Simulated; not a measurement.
Method: DFT PBE, scalar-relativistic, plane waves, PAW. All cells share a 420 eV cutoff and Γ-centred k meshes spaced at most about 0.3 Å⁻¹ (about 0.25 or finer for metals, 2π included). Collinear spin in cells that started with moments and kept them past the coarse steps, no spin elsewhere.

Each of these unrelaxed guesses is relaxed in cell and atoms within its symmetry. A guess keeps its type if space group and coordination stay and the shape of the cell changes little (axis ratios within about 15 %, angles within 6°); the volume may change.

1. GaBPN

Space group P4/mmm (No. 123). a = 3.410 Å, b = 3.410 Å, c = 5.156 Å, α = 90.00°, β = 90.00°, γ = 90.00°
```json
{"atom": "Ga", "site": "1d", "symmetry": "4/mmm", "x": "0.5000", "y": "0.5000", "z": "0.5000"}
{"atom": "B", "site": "1b", "symmetry": "4/mmm", "x": "0.0000", "y": "0.0000", "z": "0.5000"}
{"atom": "P", "site": "1c", "symmetry": "4/mmm", "x": "0.5000", "y": "0.5000", "z": "0.0000"}
{"atom": "N", "site": "1a", "symmetry": "4/mmm", "x": "0.0000", "y": "0.0000", "z": "0.0000"}
```

2. KAl3O

Space group P4mm (No. 99). a = 4.204 Å, b = 4.204 Å, c = 4.644 Å, α = 90.00°, β = 90.00°, γ = 90.00°
```csv
atom,site,symmetry,x,y,z
K,1b,4mm,0.5000,0.5000,0.5825
Al,2c,2mm.,0.0000,0.5000,0.4942
Al,1b,4mm,0.5000,0.5000,0.9958
O,1a,4mm,0.0000,0.0000,0.1236
```

3. ZrZn4N

Space group F-43m (No. 216). a = 6.756 Å, b = 6.756 Å, c = 6.756 Å, α = 90.00°, β = 90.00°, γ = 90.00°
```json
{"atom": "Zr", "site": "4c", "symmetry": "-43m", "x": "0.2500", "y": "0.2500", "z": "0.2500"}
{"atom": "Zn", "site": "16e", "symmetry": ".3m", "x": "0.8755", "y": "0.3755", "z": "0.1245"}
{"atom": "N", "site": "4a", "symmetry": "-43m", "x": "0.0000", "y": "0.0000", "z": "0.0000"}
```

4. AlOsC4N4 (collinear spin from parallel moments)

Space group P-43m (No. 215). a = 5.808 Å, b = 5.808 Å, c = 5.808 Å, α = 90.00°, β = 90.00°, γ = 90.00°
```csv
atom,site,symmetry,x,y,z
Al,1a,-43m,0.0000,0.0000,0.0000
Os,1b,-43m,0.5000,0.5000,0.5000
C,4e,.3m,0.1864,0.1864,0.1864
N,4e,.3m,0.3027,0.3027,0.3027
```

**Question.** Which guesses survive the relaxation?

**Answer.** Guesses 1, 3 and 4 keep their type.

```tsv
guess	kept	start group	end group	V start (Å³/atom)	V end	b/a and c/a, end over start	nearest neighbours start	nearest neighbours end
1	yes	P4/mmm	P4/mmm	15.0	11.3	1.00, 1.05	B 6, Ga 6, N 6, P 6	B 6, Ga 6, N 6, P 6
2	no	P4mm	P4mm	16.4	24.9	1.00, 2.02	Al 1/2, K 5, O 8	Al 2/4, K 13, O 4
3	yes	F-43m	F-43m	12.8	15.4	1.00, 1.00	N 16, Zn 6, Zr 16	N 16, Zn 6, Zr 16
4	yes	P-43m	P-43m	19.6	20.5	1.00, 1.00	Al 4, C 1, N 1, Os 4	Al 4, C 1, N 1, Os 4
```

Neighbours count within 15 % of an atom's shortest distance; end groups are read at 0.02 Å (0.05 Å in metals).

These runs have no spin–orbit coupling, which can matter for Os. A magnetic state wasn't ruled out in cells without spin, among them KAl3O P4mm, ZrZn4N F-43m. Another magnetic order may lie lower. Cells relaxed within their symmetry can be saddle points.

In counts of neighbours, a slash parts the counts of unlike sites.

Time and hardware: 4 of the runs behind this (PBE cell relaxation; inputs of 4 to 10 atoms) took 1.7 to 5.3 min of wall time each, on one thread of Intel Xeon at 2.5 GHz (Skylake/Cascade Lake). Launch command: `dft run input.yaml --threads 1 --pin off --max-ram 2560MiB --backend cpu --events-out ev --progress --plain --runs-dir out`. The hosts were shared, and the program was a development build.
